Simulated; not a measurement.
## Stability checks on a candidate for MnO₂

It was reached by relaxing an invented guess, and it needn't be the stable form of this composition.

Theory: DFT PBE, scalar-relativistic, plane waves, PAW. Settings of the last relaxation (3-atom cell): 420 eV, 12×12×1 k points, Gaussian smearing of 0.02 eV, collinear spin.

Only a and b repeat, and vacuum parts the sheet from its images along c.

```
Mn O
1.0
     2.87687    0.00000    0.00000
    -1.43843    2.49144    0.00000
     0.00000    0.00000   28.07544
Mn O
1 2
Direct
  0.00000 0.00000 0.30276
  0.66667 0.33333 0.26874
  0.33333 0.66667 0.33678
```

The zero of energy is the elements' standard structures at the same level (O₂ as a molecule); no fitted shifts are applied.

Question: These tests were run: energy against the elements; phonons at Γ. What do they show?

Answer:

| test | result |
| --- | --- |
| energy against the elements | −1.637 eV/atom |
| phonons at Γ | lowest optical mode 404 cm⁻¹ |

It fails none of these tests. Other phases of the system weren't compared here, so this isn't yet thermodynamic stability. Phonons away from Γ weren't computed.

No Hubbard U is applied to the 3d shell of Mn. Another magnetic order may lie lower. The run for the phonons used a 12×12×1 k mesh. The cell carries site moments Mn 2.5 μB.

Wall-clock times, where recorded: PBE single point (3 atoms), 10 s; PBE cell relaxation (2 runs, 3 atoms), 39 to 48 s each; PBE phonon run, 3.1 min. They ran on one thread of Arm Neoverse V1. Launch command: `dft run input.yaml --threads 1 --pin off --max-ram 2048MiB --backend cpu --events-out ev --progress --plain --runs-dir out`. Each time covers all that its run computed. The hosts were shared, and the program was a development build.
